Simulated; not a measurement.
All numbers below come from DFT PBE, scalar-relativistic, plane waves, PAW. All cells share a 420 eV cutoff and Γ-centred k meshes spaced at most about 0.3 Å⁻¹ (about 0.25 or finer for metals, 2π included). No spin polarisation.

These are static total energies at zero pressure.

Two relaxed structures of Rb3S4:

A.

```yaml
crystal:
  lattice:
    - [3.66367, 0.00000, 0.00000]
    - [0.00000, 3.66367, 0.00000]
    - [0.00000, 0.00000, 14.65939]
  atoms:
    - { symbol: Rb, position: [0.50000, 0.50000, 0.20374] }
    - { symbol: Rb, position: [0.50000, 0.50000, 0.50000] }
    - { symbol: Rb, position: [0.50000, 0.50000, 0.79626] }
    - { symbol: S, position: [0.00000, 0.00000, 0.34418] }
    - { symbol: S, position: [0.00000, 0.00000, 0.65582] }
    - { symbol: S, position: [0.00000, 0.50000, 0.00000] }
    - { symbol: S, position: [0.50000, 0.00000, 0.00000] }
```

B.

```yaml
crystal:
  lattice:
    - [3.74828, 0.00000, 0.00000]
    - [0.00000, 3.74828, 0.00000]
    - [0.00000, 0.00000, 15.94084]
  atoms:
    - { symbol: Rb, position: [0.00000, 0.00000, 0.82329] }
    - { symbol: Rb, position: [0.50000, 0.50000, 0.50000] }
    - { symbol: Rb, position: [0.00000, 0.00000, 0.17671] }
    - { symbol: S, position: [0.50000, 0.00000, 0.66319] }
    - { symbol: S, position: [0.00000, 0.50000, 0.33681] }
    - { symbol: S, position: [0.50000, 0.00000, 0.00063] }
    - { symbol: S, position: [0.00000, 0.50000, 0.99937] }
```

Task: Which would you expect to be lower, and how large is the difference?

Result: A is lower, by 184 meV/atom. A has space group P4/mmm (No. 123), 28.1 Å³/atom and no gap on its mesh; B has space group P-4m2 (No. 115), 32.0 Å³/atom and no gap. Counting S atoms around Rb (those within 1.25 times the shortest such distance or 1.15 times the sum of covalent radii, 1.27 where that leaves under three; a slash parts the counts of unlike sites), A has Rb 8 and B has Rb 4/6. The denser one is the lower, and pressure would at first widen the difference. In A, around Rb on a site of symmetry 4mm lie 8 S at 3.31–3.50 Å, 4 Rb at 3.66 Å and 1 Rb at 4.34 Å; Rb on a site of symmetry 4/mmm is surrounded by 8 S at 3.45 Å, 4 Rb at 3.66 Å and 2 Rb at 4.34 Å; S on a site of symmetry 4mm is surrounded by 8 Rb at 3.31–3.45 Å and 4 S at 3.66 Å; 1 more site not described. In B, Rb on a site of symmetry 2mm is surrounded by 2 S at 3.17 Å, 4 S at 3.38–3.39 Å and 4 Rb at 3.75 Å; around Rb on a site of symmetry -4m2 lie 4 S at 3.21 Å and 4 Rb at 3.75 Å; around S on its first site lie 4 Rb at 3.17–3.21 Å and 4 S at 3.75 Å; 1 more site not described. Origin: A, invented, then shaken at random and relaxed again; B, invented. Shaken at random and relaxed again, B falls into A, 184 meV/atom lower, so it is a saddle point or a shallow minimum.

In P4/mmm, P-4m2 an odd number of electrons in the primitive cell allows no gap without spin; a larger cell or a magnetic state could open one. A magnetic state wasn't ruled out in cells without spin, among them P4/mmm, P-4m2. Cells without such a test can be saddle points.
